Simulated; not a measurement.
**Is this InCl structure stable?**

The structure comes from a generated guess, relaxed at this level; another structure or a mixture of phases may lie lower.

These are results of DFT PBE, scalar-relativistic, plane waves, PAW, not measurements. Cutoff 420 eV, Γ-centred 6×6×4 mesh (4-atom cell), Gaussian smearing of 0.02 eV, no spin polarisation.

```
In Cl
1.0
     4.46825    0.00000    0.00000
    -2.23413    3.86962    0.00000
     0.00000    0.00000    7.79229
In Cl
2 2
Cartesian
  0.0000 0.0000 0.0000
  0.0000 0.0000 3.8961
  0.0000 2.5797 5.8442
  2.2341 1.2899 1.9481
```

The zero of energy is the elements' standard structures at the same level (Cl₂ as a molecule); no fitted shifts are applied.

Problem. These tests were run: energy against the elements; phonons on a 2×2×1 q mesh; elastic tensor. What do they show?

Solution.

```tsv
test	result
energy against the elements	−0.828 eV/atom
phonons on a 2×2×1 q mesh	imaginary modes down to 52i cm⁻¹
elastic tensor	least eigenvalue 3 GPa
```

It fails one test: phonons on a 2×2×1 q mesh. So it isn't even a local minimum.

The run for the phonons used a 6×6×4 k mesh. The run for the elastic tensor used a 6×6×4 k mesh.

Wall-clock times, where recorded: PBE single point (4 atoms), 2 s; PBE cell relaxation (2 runs, 4 atoms), 19 to 21 s each; PBE elastic-constant run (4 atoms), 77 s; PBE phonon run, 5.8 min. They ran on one thread of Arm Neoverse V2. This isn't a like-for-like benchmark. The hosts were shared with other jobs. The program was a development build.
